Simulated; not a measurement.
**Calculated with an electronic-structure code: ThIr₂, settings compared**

The command:

```bash
dft run input.yaml --threads 1 --pin off --max-ram 2560MiB --backend cpu --events-out ev --progress --plain --runs-dir out
```

The input file (plane waves):

```yaml
crystal:
  lattice:
    - [0.0, 3.876809, 3.876809]
    - [3.876809, 0.0, 3.876809]
    - [3.876809, 3.876809, 0.0]
  atoms:
    - { symbol: Ir, position: [0.625, 0.625, 0.625] }
    - { symbol: Ir, position: [0.125, 0.625, 0.625] }
    - { symbol: Ir, position: [0.625, 0.625, 0.125] }
    - { symbol: Ir, position: [0.625, 0.125, 0.625] }
    - { symbol: Th, position: [0.0, 0.0, 0.0] }
    - { symbol: Th, position: [0.25, 0.25, 0.25] }
  symmetry: { tolerance: 0.0003 }
kpoints:
  mp_grid: { grid: [4, 4, 4], shift: [0, 0, 0] }
magnetization:
  spin_polarized: false
scf:
  occupations: { method: fermi_dirac }
hamiltonian:
  pseudopotentials: { kind: paw }
  xc: r2scan
basis:
  ecutwfc: 500
output:
  forces: true
  stress: true
  eigenvalues: true
```

Origin of the cell: a known structure type with other elements, at an estimated volume, so it need not be a known compound.

The smearing width isn't typed, so it takes its default of 0.1 eV.

Output of this run (shortened):

```
Pseudopotentials: kind: paw
Pseudopotential: Ir, paw, valence charge 17, recommended cutoff 500 eV (meta_gga), Ir.paw
Pseudopotential: Th, paw, valence charge 12, recommended cutoff 500 eV (meta_gga), Th.paw
Functional definition: r2SCAN
  exchange = r2scan_x(k0 = k0, k1 = k1, a1 = a1)
  correlation = r2scan_c
Crystal: 6 atoms, lattice volume = 116.534 Å³
Basis set: ecut = 500 eV, 2891 PW (Γ), exchange–correlation on 160×160×160 points (64 copies of the dense FFT grid, shifted against one another)
Bands: 56, of which v1, the nominal top of the filled ones, is band 46 counted from 1 (45 counted from 0)
Symmetry: 48 space group operations
Space group: Fd-3m (ITA 227), of the structure as read, at distance tolerance 1.5e-3 Å
[… 7 lines left out …]
Initial density: superposition of atomic densities (neutral atoms: chi_scale 0, normalization atom), corrected by the library's trained network
Functional: x = r2scan, c = r2scan; τ floored in thin density (d = 2e-4 eV/Å³)
SCF iter   1: F=—  HF=-74289.176587 eV  Δρ=2.27e-2  dr2=1.67e0  dr2_τ=2.63e-1
SCF iter   2: F=—  HF=-74289.171923 eV  Δρ=5.98e-3  dr2=4.14e-2  dr2_τ=6.89e-2
SCF iter   3: F=—  HF=-74289.188355 eV  Δρ=3.46e-3  dr2=2.65e-2  dr2_τ=7.50e-4
SCF iter   4: F=—  HF=-74289.187389 eV  Δρ=1.31e-3  dr2=3.30e-3  dr2_τ=2.29e-4
SCF iter   5: F=—  HF=-74289.187184 eV  Δρ=3.88e-4  dr2=5.54e-4  dr2_τ=3.70e-5
SCF iter   6: F=—  HF=-74289.187143 eV  Δρ=1.04e-4  dr2=3.75e-5  dr2_τ=4.02e-7
SCF iter   7: F=—  HF=-74289.187157 eV  Δρ=1.76e-5  dr2=7.46e-7  dr2_τ=1.44e-8
SCF iter   8: F=—  HF=-74289.187157 eV  Δρ=7.82e-6  dr2=2.17e-7  dr2_τ=7.76e-9
SCF iter   9: F=-74289.187157 eV  HF=-74289.187157 eV  Δρ=1.10e-6  dr2=3.72e-9  dr2_τ=7.59e-11
SCF 1 converged in 9 iterations: F = -74289.187157 eV  dr2 = 3.72e-9
SCF converged after 9 iterations
Free energy (F): -74289.187157 eV
Harris-Foulkes:  -74289.187157 eV  (|F-HF|=2.60e-9)
Internal energy: -74288.994848 eV  (E = F + TS)
E sigma→0 (E₀):  -74289.091002 eV
Entropy (-TS):   -0.192309 eV (-32.052 meV/atom)
Fermi energy:    20.855008 eV
--- Per-component energies (eV) ---
  E_band       = -556.798110
  E_kinetic    = 2944.003496
  E_local      = -6877.914429  (includes V_loc(G=0)·N_el)
  E_nonlocal   = 612.612776
  E_hartree    = 2716.747236
  E_xc         = -1767.444348
  E_vxc        = -1726.470397  (∫ρ·V_xc dr)
  E_paw        = -61150.633443  (= ΣΔE_a)
  E_vpaw       = -1046.116862  (= ΣTr[D̂ρ^β])
  E_aug_tail   = -0.000033  (compensation charges beyond the density's cutoff)
  E_vtau       = 103.597627  (kinetic-family band-sum trace: ∫τ·v_τ [+ j·A + Jᵃ·Aᵃ] dr)
  E_ewald      = -10765.394128
  E_core_change = -0.971976  (= ΣΔE_core)
  E_smearing   = -0.192309  (= −TS)
  Σ components = -74289.187157   (vs F -74289.187157, Δ=0.00e0)
--- Forces (eV/Å), atoms counted from 1 ---
  atom   1  Ir     0.000000    -0.000000    -0.000000
  atom   2  Ir     0.000000    -0.000000     0.000000
  atom   3  Ir     0.000000    -0.000000     0.000000
  atom   4  Ir     0.000000     0.000000     0.000000
  atom   5  Th    -0.000000     0.000000     0.000000
  atom   6  Th    -0.000000     0.000000     0.000000
  max |Σ_I F_I| component: 4.63e-17 eV/Å
--- Stress (GPa, compression-positive) ---
       -6.231082      -0.000000      -0.000000
       -0.000000      -6.231082      -0.000000
       -0.000000      -0.000000      -6.231082
  P = ⅓ Tr σ = -6.2311 GPa (-62.311 kbar)
```

The same input was run again with these changes:

1. `scf.algorithm` default → direct_min
2. `hamiltonian.xc` r2scan → rpbe; `kpoints.mp_grid.grid` [4, 4, 4] → [2, 2, 2]
3. `basis.xc_grid` default → 2
4. `basis.ENCUT` default → 0.3; `scf.max_iter` default → 50

```
 run            end  SCF iterations  P (GPa)  max force component (eV/Å)  moment (μB)  ΔE(σ→0) (meV/atom)
base      converged               9    -6.23                       0.000            –                   0
   1      converged               6    -6.23                       0.000            –                0.00
   2      converged               7    -2.08                       0.000            –                   –
   3      converged               9    -6.23                       0.000            –                0.00
   4  input refused               0        –                           –            –                   –
```

Energies are compared only where functional, datasets, charge and starting cell are the same.

Not properties of the system: run 2 (too coarse or loose: `kpoints.mp_grid.grid` = [2, 2, 2]).

Caveats of the base run: no moments, though an odd count or open d shells may carry them; no spin-orbit coupling, though heavy elements are present; the k mesh is coarse if the cell is a metal.

Run 2: forces of this functional can be a tenth off on datasets made under PBE.

The base run ran for 4.7 s on 1 thread of Intel(R) Xeon(R) 6975P-C (Granite Rapids), with other jobs on the host, peak memory 0.75 GiB, from the program's own first density.
